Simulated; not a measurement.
# NiH (Fm-3m): fixed-spin-moment curve from a Python script

A script is to give a fixed-spin-moment curve; the system is NiH (Fm-3m).

All numbers are computed with the Python package of the program. Level of theory: DFT LDA, plane waves, PAW.

**1. Starting point**

It takes space group Fm-3m (No. 225, cubic). The conventional cell has a = 3.677 Å, b = 3.677 Å, c = 3.677 Å, α = 90.00°, β = 90.00°, γ = 90.00°. Ni (site symmetry m-3m) has 6 H at 1.84 Å as nearest neighbours. H (site symmetry m-3m) has 6 Ni at 1.84 Å as nearest neighbours.

No structure file is read: the coordinates are typed or built in the script.

**2. The code**

The input, fsm_nih.py:

```python
"""Energy of NiH against a locked total moment."""

import warnings

import dft as az
import pandas as pd

warnings.simplefilter("ignore", az.DeckWarning)

lattice = az.Lattice.of(
    (0.0, 1.838671, 1.838671),
    (1.838671, 0.0, 1.838671),
    (1.838671, 1.838671, 0.0),
)
sites = [
    ("Ni", (0.0, 0.0, 0.0)),
    ("H", (0.5, 0.5, 0.5)),
]
cell = az.Crystal(lattice=lattice)
for symbol, position in sites:
    cell = cell.atom(symbol, position)

job = cell.calculation()
job = job.kpoints(8, 8, 8).mixing("anderson", preconditioner="kerker_dos")
job = job.functional(az.Functional.LDA).scf(tolerance=1e-06)
job = job.occupations("fermi_dirac", width=150 * az.meV).pseudopotentials("paw")
# a hard lock holds the total moment, with one Fermi level a spin
rows = []
for total in [0.0, 0.4, 0.9, 1.3, 1.8]:
    summary = job.spin("collinear", total=total, lock="hard").run().report
    up, down = summary["spin_fermi_energies_ev"]
    rows.append((total, summary["free_energy_ev"], up - down, summary["absolute_magnetization_mub"]))
reference = rows[0][1]
rows = [(m, 1000 * (e - reference), split, size) for m, e, split, size in rows]
print(pd.DataFrame(rows, columns=["total muB", "F - F(0) meV", "EF up - down eV", "absolute muB"]).round(4).to_string(index=False))
best = min(rows, key=lambda row: row[1])
print(f"lowest at {best[0]} muB per cell, {best[1]:.1f} meV against the first point")
```

**3. The calls as engine input**

The engine receives this input (first run):

```yaml
crystal:
  lattice:
    - [0.0, 1.838671, 1.838671]
    - [1.838671, 0.0, 1.838671]
    - [1.838671, 1.838671, 0.0]
  atoms:
    - { symbol: Ni, position: [0.0, 0.0, 0.0] }
    - { symbol: H, position: [0.5, 0.5, 0.5] }
kpoints:
  mp_grid:
    grid: [8, 8, 8]
hamiltonian:
  xc: lda
  pseudopotentials:
    kind: paw
magnetization:
  spin_polarized: true
  initial_magnetization: 0.0
  spin_locking:
    lock_magnetization: hard
scf:
  convergence:
    dr2_threshold: 1.0e-06
  mixing:
    algorithm: anderson
    preconditioner: kerker_dos
  occupations:
    method: fermi_dirac
    width: 0.15
```

**4. The run**

Launch:

```console
$ python fsm_nih.py
```

The log of the run:

```text
RunWarning: this spin-polarised run has no starting moment large enough to seed its density, and nothing else in its deck makes the two spin channels differ, so an SCF from that start keeps the magnetisation at zero until it first converges, unless a state [...]
 total muB  F - F(0) meV  EF up - down eV  absolute muB
       0.0        0.0000           0.0000         0.000
       0.4       53.3386           0.5563         0.402
       0.9      362.5345           2.2527         0.900
       1.3     1049.9629           4.0983         1.300
       1.8     2196.2988           5.0277         1.800
lowest at 0.0 muB per cell, 0.0 meV against the first point
```

(Warnings from the package without file and line, shortened.)

Run time: 11 s. Hardware: 1 thread of AMD EPYC 7R13 (Zen 3), shared host; peak memory 0.41 GiB.

**5. What changed from run to run**

The engine's inputs for some of the other runs:

Run 3, against run 1:

```diff
@@ -18 +18 @@
-  initial_magnetization: 0.0
+  initial_magnetization: 0.9
```

Run 4, against run 1:

```diff
@@ -18 +18 @@
-  initial_magnetization: 0.0
+  initial_magnetization: 1.3
```

Run 5, against run 1:

```diff
@@ -18 +18 @@
-  initial_magnetization: 0.0
+  initial_magnetization: 1.8
```

Lines on the test bed's own set-up are left out of the output.

**6. The engine's runs**

From the records of these 5 runs:

```tsv
run	total moment held (μB)	energy from run 1 (meV/atom)	moment (μB/cell)	SCF cycles	CPU time (s)
1	0.0	0.00	0.00	10	1.8
2	0.4	26.67	0.40	15	1.5
3	0.9	181.27	0.90	16	1.6
4	1.3	524.98	1.30	16	1.6
5	1.8	1098.15	1.80	17	1.8
```

Energies are free energies F = E - TS of the smeared occupations. 

**7. Results**

```
                            quantity             value
                       runs compared                 5
                     range of energy  1098.15 meV/atom
lowest point, total moment held (μB)               0.0
```

The lowest point lies at 0 μB a cell, the first of the scan; at 1.8 μB the energy is 2196 meV above the lowest. Notes:
- For a metal this k-point mesh is coarse: on a finer one energies can move by several to tens of meV an atom and pressures by half a GPa or more, differences at one mesh by less.
- The smearing is wide enough that free energy and stress hold a thermal part of the electrons.
- The structure comes from a database of computed cells and needn't be a stable or known phase.
- Only points where the Fermi levels of the two spins meet (minima, maxima and zero moment) are free solutions; a shallow minimum can lie between the points.
